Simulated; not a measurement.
Level of theory: DFT PBE, scalar-relativistic, plane waves, PAW. Settings: cutoff 420 eV, Γ-centred meshes spaced at most about 0.3 Å⁻¹, and about 0.25 Å⁻¹ or finer for metals (2π included), Gaussian smearing. No spin polarisation.

All energies are static (0 K, no zero-point motion).

Compare these two cells of Lu3Pt2, each relaxed at this level.

A.

```
CELL_PARAMETERS angstrom
4.78492 0.00000 0.00000
-2.39246 4.14386 0.00000
0.00000 0.00000 5.91136
ATOMIC_POSITIONS crystal
Lu 0.00000 0.00000 0.00000
Lu 0.33333 0.66667 0.66402
Lu 0.66667 0.33333 0.33598
Pt 0.33333 0.66667 0.17582
Pt 0.66667 0.33333 0.82418
```

B.

```
CELL_PARAMETERS angstrom
4.46718 0.00000 0.00000
-2.23359 3.86869 0.00000
0.00000 0.00000 7.19834
ATOMIC_POSITIONS crystal
Lu 0.66667 0.33333 0.21485
Lu 0.66667 0.33333 0.78515
Lu 0.00000 0.00000 0.50000
Pt 0.00000 0.00000 0.00000
Pt 0.33333 0.66667 0.50000
```

Question: Which form is favoured at zero pressure, and by what margin per atom?

Answer: A is lower, by 0.44 eV/atom. A has space group P-3m1 (No. 164), 23.4 Å³/atom and no gap on its mesh; B has space group P-6m2 (No. 187), 24.9 Å³/atom and no gap. Counting all near atoms (those within 1.25 times the shortest distance at each site; a plus sign parts nearer from farther groups; a slash parts the counts of unlike sites), A has Lu 5+6/6+6, Pt 8+3 and B has Lu 3/10, Pt 3/6+2. The denser one is the lower, and pressure would at first widen the difference. In A, Lu on a site of symmetry -3m has 6 Pt at 2.95 Å and 6 Lu at 3.40 Å; around Lu on a site of symmetry 3m lie 5 Pt at 2.89–3.03 Å and 6 Lu at 3.38–3.40 Å; Pt has 8 Lu at 2.89–3.03 Å and 3 Pt at 3.46 Å. In B, Lu on a site of symmetry 3m has 3 Pt at 3.01 Å, 1 Lu at 3.09 Å, 3 Lu at 3.30 Å, 3 Pt at 3.30 Å and 1 Lu at 4.11 Å; Lu on a site of symmetry -6m2 has 3 Pt at 2.58 Å, 6 Lu at 3.30 Å and 2 Pt at 3.60 Å; Pt on its first site has 6 Lu at 3.01 Å and 2 Lu at 3.60 Å; 1 more site not described. Both come from invented guesses.

Spin–orbit coupling, which can matter for Pt, is left out. Cells relaxed within their symmetry can be saddle points.
